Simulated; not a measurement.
## CsBr: from a first guess to the relaxed zincblende type

First guess:

```yaml
crystal:
  lattice:
    - [0.00000, 3.21951, 3.21951]
    - [3.21951, 0.00000, 3.21951]
    - [3.21951, 3.21951, 0.00000]
  atoms:
    - { symbol: Cs, position: [0.00000, 0.00000, 0.00000] }
    - { symbol: Br, position: [0.25000, 0.25000, 0.25000] }
```

Computed with an electronic-structure code, DFT, PBE, PAW with the program's default frozen-core files, scalar-relativistic.

Cell and atoms relax within the symmetry of the start on a 11×11×11 k mesh with 0.08 eV Fermi–Dirac smearing.

The start is built from a prototype, known or not as a phase of this compound; the cutoff is 420 eV.

No spin–orbit coupling, which matters for the heavy atoms here.

Problem. What is the pressure of the first guess?

Solution. 26.9 GPa.

Problem. What does it relax to?

Solution. a = 8.194 Å, b = 8.194 Å, c = 8.194 Å, α = 90.00°, β = 90.00°, γ = 90.00° (conventional cell), 68.77 Å³ per atom:
```cif
data_structure
_symmetry_space_group_name_H-M 'F-43m'
_symmetry_Int_Tables_number 216
_cell_length_a 8.1941
_cell_length_b 8.1941
_cell_length_c 8.1941
_cell_angle_alpha 90.000
_cell_angle_beta 90.000
_cell_angle_gamma 90.000
_cell_volume 550.19
loop_
_atom_site_label
_atom_site_type_symbol
_atom_site_symmetry_multiplicity
_atom_site_Wyckoff_symbol
_atom_site_fract_x
_atom_site_fract_y
_atom_site_fract_z
_atom_site_occupancy
Cs1 Cs 4 a 0.00000 0.00000 0.00000 1
Br1 Br 4 d 0.25000 0.25000 0.75000 1
```

Problem. How much energy does the relaxation release?

Solution. 1532 meV/atom.

Run time: the run behind this (2 atoms in its input) took 68 s (wall time) on one thread (processor not recorded). The program was a development build.
